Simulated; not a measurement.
## AgCl: settings compared

The command:

```bash
dft run input.yaml --threads 1 --pin off --max-ram 2560MiB --backend cpu --events-out ev --progress --plain --runs-dir out
```

Input:

```yaml
crystal:
  lattice:
    - [0.0, 2.862025, 2.862025]
    - [2.862025, 0.0, 2.862025]
    - [2.862025, 2.862025, 0.0]
  atoms:
    - { symbol: Ag, position: [0.0, 0.0, 0.0] }
    - { symbol: Cl, position: [0.25, 0.25, 0.25] }
  symmetry: { tolerance: 0.0003 }
kpoints:
  mp_grid: { grid: [5, 5, 5], shift: [0, 0, 0] }
magnetization:
  spin_polarized: false
scf:
  occupations: { method: fermi_dirac }
hamiltonian:
  pseudopotentials: { kind: paw }
  xc: pbe
basis:
  ecutwfc: 420
output:
  forces: true
  stress: true
  eigenvalues: true
  write_density: true
  write_potential: true
  elf: true
  volumetric_format: npy
relax:
  max_steps: 40
  cell: {}
```

Origin of the cell: a known structure type with other elements, at an estimated volume, so it need not be a known compound.

The smearing width isn't typed, so it takes its default of 0.1 eV.

Output of this run (shortened):

```
SCF iter   1: F=—  HF=-8670.765053 eV  Δρ=8.05e-4  dr2=2.81e-4
SCF iter   2: F=—  HF=-8670.765701 eV  Δρ=4.14e-4  dr2=6.05e-5
SCF iter   3: F=—  HF=-8670.765753 eV  Δρ=2.12e-4  dr2=1.29e-5
SCF iter   4: F=—  HF=-8670.765790 eV  Δρ=6.35e-5  dr2=1.20e-6
SCF iter   5: F=—  HF=-8670.765791 eV  Δρ=2.90e-5  dr2=2.83e-7
SCF iter   6: F=-8670.765791 eV  HF=-8670.765791 eV  Δρ=1.44e-5  dr2=6.78e-8
relax step   1: F+E_penalty+E_count = -8670.765791 eV  Δ(F+E_penalty+E_count) = +0.000e0 eV  max|allowed force component| = 4.395e-17 eV/Å  Δτ_max = 0.0000 Å  P = +7.922 GPa  Ω = 46.887 Å³  ( […]
relax step   2: F+E_penalty+E_count = -8670.921035 eV  Δ(F+E_penalty+E_count) = -1.552e-1 eV  max|allowed force component| = 1.966e-17 eV/Å  Δτ_max = 0.0000 Å  P = +2.427 GPa  Ω = 51.984 Å³ […]
relax step   3: F+E_penalty+E_count = -8670.944558 eV  Δ(F+E_penalty+E_count) = -2.352e-2 eV  max|allowed force component| = 2.949e-17 eV/Å  Δτ_max = 0.0000 Å  P = +0.595 GPa  Ω = 54.602 Å³ […]
relax step   4: F+E_penalty+E_count = -8670.946255 eV  Δ(F+E_penalty+E_count) = -1.697e-3 eV  max|allowed force component| = 3.209e-17 eV/Å  Δτ_max = 0.0000 Å  P = -0.004 GPa  Ω = 55.640 Å³ […]
relax step   5: F+E_penalty+E_count = -8670.947470 eV  Δ(F+E_penalty+E_count) = -1.216e-3 eV  max|allowed force component| = 3.441e-17 eV/Å  Δτ_max = 0.0000 Å  P = -0.005 GPa  Ω = 55.640 Å³  stress off target by 5.25e-3 GPa […]
SCF 5 converged in 7 iterations: F = -8670.947470 eV  dr2 = 1.05e-11
basis re-selected at this cell: Δ(F+E_penalty+E_count) = -1.216e-3 eV, ΔP = -0.001 GPa vs the last step (what re-selecting the basis moved, of the pressure what is left beyond the Pulay corre […]
SCF converged after 7 iterations
Free energy (F): -8670.947470 eV
Harris-Foulkes:  -8670.947470 eV  (|F-HF|=4.37e-11)
Internal energy: -8670.947364 eV  (E = F + TS)
E sigma→0 (E₀):  -8670.947417 eV
Entropy (-TS):   -0.000106 eV (-0.053 meV/atom)
Fermi energy:    5.424900 eV
--- Per-component energies (eV) ---
  E_band       = -440.923567
  E_kinetic    = 688.710580
  E_local      = -3786.871261  (includes V_loc(G=0)·N_el)
  E_nonlocal   = 112.168600
  E_hartree    = 1656.099421
  E_xc         = -289.692787
  E_vxc        = -353.723863  (∫ρ·V_xc dr)
  E_paw        = -4564.614590  (= ΣΔE_a)
  E_vpaw       = -413.406678  (= ΣTr[D̂ρ^β])
  E_aug_tail   = 0.000399  (compensation charges beyond the density's cutoff)
  E_ewald      = -2486.747726
  E_smearing   = -0.000106  (= −TS)
  Σ components = -8670.947470   (vs F -8670.947470, Δ=0.00e0)
--- Forces (eV/Å), atoms counted from 1 ---
  atom   1  Ag    -0.000000     0.000000     0.000000
  atom   2  Cl    -0.000000     0.000000     0.000000
  max |Σ_I F_I| component: 1.02e-16 eV/Å
--- Stress (GPa, compression-positive) ---
       -0.005254      -0.000000      -0.000000
       -0.000000      -0.005254      -0.000000
       -0.000000      -0.000000      -0.005254
  P = ⅓ Tr σ = -0.0053 GPa (-0.053 kbar)
--- Relaxed structure (4 steps of the walk, 4 accepted, 1 SCFs on fresh bases) ---
  F+E_penalty+E_count = -8670.947470 eV   max|allowed force component| = 3.441e-17 eV/Å   (the final SCF, on the basis selected at the relaxed cell)
  cell:  # Å, volume = 55.6398 Å³
    - [0.0, 3.030064, 3.030064]
    - [3.030064, 0.0, 3.030064]
    - [3.030064, 3.030064, 0.0]
  atoms:
    - { symbol: Ag, position: [0.0, 0.0, 0.0] }
    - { symbol: Cl, position: [0.25, 0.25, 0.25] }
```

The same input was run again with these changes:

1. `kpoints.mp_grid.grid` [5, 5, 5] → [3, 3, 3]; `basis.ecutrho_ratio` default → 6
2. `scf.mixing.preconditioner` default → none
3. `hamiltonian.hubbard` default → { sites: [{ species: Ag, l: d, u_eff: 8.0 }], double_counting: fll }; `hamiltonian.dispersion` default → d4
4. `scf.occupations.method` fermi_dirac → gaussian; `scf.occupations.width` default → 0.3

```csv
run,end,SCF iterations,volume (Å³/atom),max force component (eV/Å),moment (μB),ΔE(σ→0) (meV/atom)
base,converged,30,27.82,0.000,–,0
1,converged,29,28.06,0.000,–,16.12
2,converged,30,27.82,0.000,–,0.00
3,converged,30,27.32,0.000,–,–
4,converged,30,27.82,0.000,–,-0.01
```

Energies are compared only where functional, datasets, charge and starting cell are the same.

Not properties of the system: run 1 (too coarse or loose: `kpoints.mp_grid.grid` = [3, 3, 3]).

Caveats of the base run: the relaxation held the start's symmetry, so the end may be a saddle point.

Run 4: wide smearing.

Time of the base run: 8.1 s of wall time on 1 CPU thread(s) of a shared host, from the program's own first density.
